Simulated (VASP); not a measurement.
MgTe: single point with PBE

MgTe:

```
CELL_PARAMETERS angstrom
3.70732 0.00000 0.00000
0.00000 3.70732 0.00000
0.00000 0.00000 3.70732
ATOMIC_POSITIONS crystal
Mg 0.00000 0.00000 0.00000
Te 0.50000 0.50000 0.50000
```

The cell was built by a generator and needn't be a form met in nature.

```
Program                : VASP 6.6.1
Task                   : single point
Functional             : PBE
Potentials or basis    : VASP PAW PBE potentials, release 64 (Mg, Te)
Cutoff                 : 520 eV
k mesh                 : 2 × 2 × 2
Occupations            : fermi-dirac, width 0.02 eV
Spin                   : no spin polarisation
Dipole correction      : no
Further INCAR settings : ALGO = Fast; EDIFF = 1e-07; NBANDS = 11
```

```yaml
Pressure: 3.0 GPa
Band_gap_on_the_k_mesh: 0.19 eV, indirect (least direct gap 1.14 eV)
```

Levels at points of the mesh, in eV from the valence-band top:
```
           k point  band 1  band 2  band 3  band 4  band 5  band 6  band 7  band 8
(0.00, 0.00, 0.00)  -12.33   -0.95   -0.95   -0.95    0.19    3.47    3.47    9.68
(0.50, 0.00, 0.00)  -11.32   -6.01    0.00    0.00    3.07    4.65    5.41    5.41
(0.50, 0.50, 0.00)  -10.44   -4.48   -4.48   -1.26    0.87    6.55    6.72    6.72
(0.50, 0.50, 0.50)   -9.61   -3.23   -3.23   -3.23    0.83    0.83    0.83    2.07
```

Run time: 3.6 s on 1 thread of Intel(R) Xeon(R) 6975P-C (Granite Rapids), with other jobs on the host, peak memory 0.14 GiB.

Caveat: the k mesh is coarse (spacing up to 0.85 Å⁻¹), so the values aren't converged; spin-orbit coupling is left out, which moves the levels of the heavy elements. As with any semilocal functional, this PBE gap is likely too small.
